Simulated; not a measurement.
**PaC, relaxed from a CuPt-type start to space group Fm-3m (read at 0.02 Å)**

Method: PBEsol, scalar-relativistic; collinear spin; PAW, 420 eV, 10×10×10 k-mesh, Gaussian smearing of 0.05 eV; PAW files: the program's generated set soft_2.

```
CELL_PARAMETERS angstrom
1.78037 1.02790 2.90861
-1.78037 1.02790 2.90861
0.00000 -2.05579 2.90861
ATOMIC_POSITIONS crystal
Pa 0.50000 0.50000 0.50000
C 0.00000 0.00000 0.00000
```

The cell came from substitution into a structure type; whether the compound takes it is for experiment to say.

Magnetic state: non-magnetic, site spin moments none.

Which orbitals carry the states at the Fermi level, and how many states are there?

Within 0.1 eV of it: Pa 5f 55 %, Pa 6d 24 %, C 2p 18 % (shares among the projected shells). The density of states at the Fermi level is about 1.7 states/eV per cell, averaged over 0.3 eV.

Density of states (tetrahedra, averaged over 0.4 eV; states/eV per cell of 2 atoms; energy in eV from the Fermi level; projections on Löwdin-orthogonalised atomic orbitals, summed over sites):

```csv
E,total,Pa 5f up,Pa 5f down,C 2p,Pa 6d up,Pa 6d down
-4.85,0.1,0.0,0.0,0.0,0.0,0.0
-4.45,0.3,0.0,0.0,0.1,0.1,0.1
-4.05,0.7,0.0,0.0,0.3,0.1,0.1
-3.65,1.0,0.0,0.0,0.4,0.2,0.2
-3.25,1.2,0.1,0.1,0.5,0.2,0.2
-2.85,1.5,0.1,0.1,0.7,0.2,0.2
-2.45,1.8,0.1,0.1,0.9,0.3,0.3
-2.05,2.1,0.1,0.1,0.9,0.4,0.4
-1.65,2.7,0.3,0.3,1.1,0.4,0.4
-1.25,1.9,0.1,0.1,0.8,0.3,0.3
-0.85,1.6,0.2,0.2,0.6,0.2,0.2
-0.45,1.7,0.3,0.3,0.4,0.3,0.3
-0.05,1.7,0.5,0.5,0.3,0.2,0.2
0.35,1.5,0.5,0.5,0.2,0.1,0.1
0.75,2.3,1.0,1.0,0.0,0.1,0.1
1.15,7.6,3.5,3.5,0.0,0.3,0.3
1.55,5.1,2.4,2.4,0.1,0.1,0.1
1.95,9.6,4.4,4.4,0.1,0.3,0.3
2.35,3.6,1.6,1.6,0.2,0.1,0.1
2.75,1.2,0.5,0.5,0.1,0.1,0.1
3.15,0.7,0.2,0.2,0.1,0.1,0.1
3.55,0.6,0.1,0.1,0.1,0.1,0.1
3.95,1.0,0.2,0.2,0.2,0.2,0.2
4.35,1.5,0.3,0.3,0.4,0.2,0.2
4.75,1.3,0.2,0.2,0.3,0.3,0.3
5.15,1.4,0.1,0.1,0.3,0.3,0.3
```

The calculation's cell holds 17 valence electrons, an odd number. Without magnetic order each band takes two, so one stays part-filled and the crystal must be a metal. (Only strong correlation, outside this picture, could make a Mott insulator of it.)

No spin–orbit coupling, a notable omission for heavy elements. The run wasn't fully tested for a lower electronic state. The starting moments died out; a magnetic state reached from other starts isn't excluded.

Timing: the run behind this (2 atoms in its input, 2 SCF iterations) took 9 s (wall time) on 4 threads (processor not recorded). The program was a development build.
